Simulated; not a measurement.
**Does the structure type survive?**

The calculation used DFT PBE, scalar-relativistic, plane waves, PAW. Settings: cutoff 420 eV, Γ-centred meshes no coarser than 0.19 Å⁻¹ for metals and 0.3 Å⁻¹ for insulators (2π included), Gaussian smearing.

Each formula is placed on the named type at a guessed volume, then cell and atoms relax at zero pressure without lowering the symmetry. Keeping the type says nothing about stability against other structures or lower symmetry. Neighbours of unlike kind are counted within 25 % of the shortest distance of their pair. The atoms listed around a site end at a clear gap in distance instead, so their number can differ.

Spin–orbit coupling is left out.

Run without spin polarisation, though moments may exist and would change the cell: TiO3.

(1) NaSrBr3 on the calcite type (R-3c, No. 167), with Na for Ca, Sr for C, Br for O: does the type hold?

(2) Does TiO3 keep the AlF3 type (R-3c, No. 167), with Ti for Al, O for F?

(3) SrOs on the CuAu (L1_0) type (P4/mmm, No. 123), with Sr for Cu, Os for Au: does the type hold?

(4) Does Zr2Mo keep the AlB2 type (P6/mmm, No. 191), with Mo for Al, Zr for B?

## Answers

(1) No. It keeps the space group, but the neighbours change from Na 6 Sr; Na 6 Br; Sr 6 Na; Sr 3 Br; Br 2 Na; Br 1 Sr to Na 8 Sr; Na 6 Br; Sr 8 Na; Sr 3 Br; Br 2 Na; Br 1 Sr, with a = 7.911 Å, c = 18.231 Å. Around Na lie 6 Br at 2.91 Å; around Sr lie 3 Br at 2.97 Å; Br is coordinated by 2 Na at 2.91 Å and 1 Sr at 2.97 Å.

(2) No, it ends in R-3m (No. 166) with a = 5.258 Å, c = 7.135 Å. Ti is coordinated by 6 O at 1.93 Å; O is coordinated by 2 Ti at 1.93 Å.

(3) Yes: a = 3.005 Å, c = 4.793 Å. Sr is coordinated by 4 Sr at 3.01 Å and 8 Os at 3.20 Å; Os has 4 Os at 3.01 Å and 8 Sr at 3.20 Å.

(4) Only loosely: the neighbours of unlike kind stay the same, but the proportions of the cell change a good deal: a = 4.910 Å, c = 2.830 Å. Zr is coordinated by 5 Zr at 2.83 Å and 6 Mo at 3.17 Å; Mo has 2 Mo at 2.83 Å and 12 Zr at 3.17 Å.

Timing: 4 timed runs behind this (PBE cell relaxation; inputs of 2 to 10 atoms) took 31 s to 3.1 min of wall time each, on one thread of various Arm Neoverse and Intel Xeon processors (where recorded). Some hosts were shared with other jobs. The program was a development build.
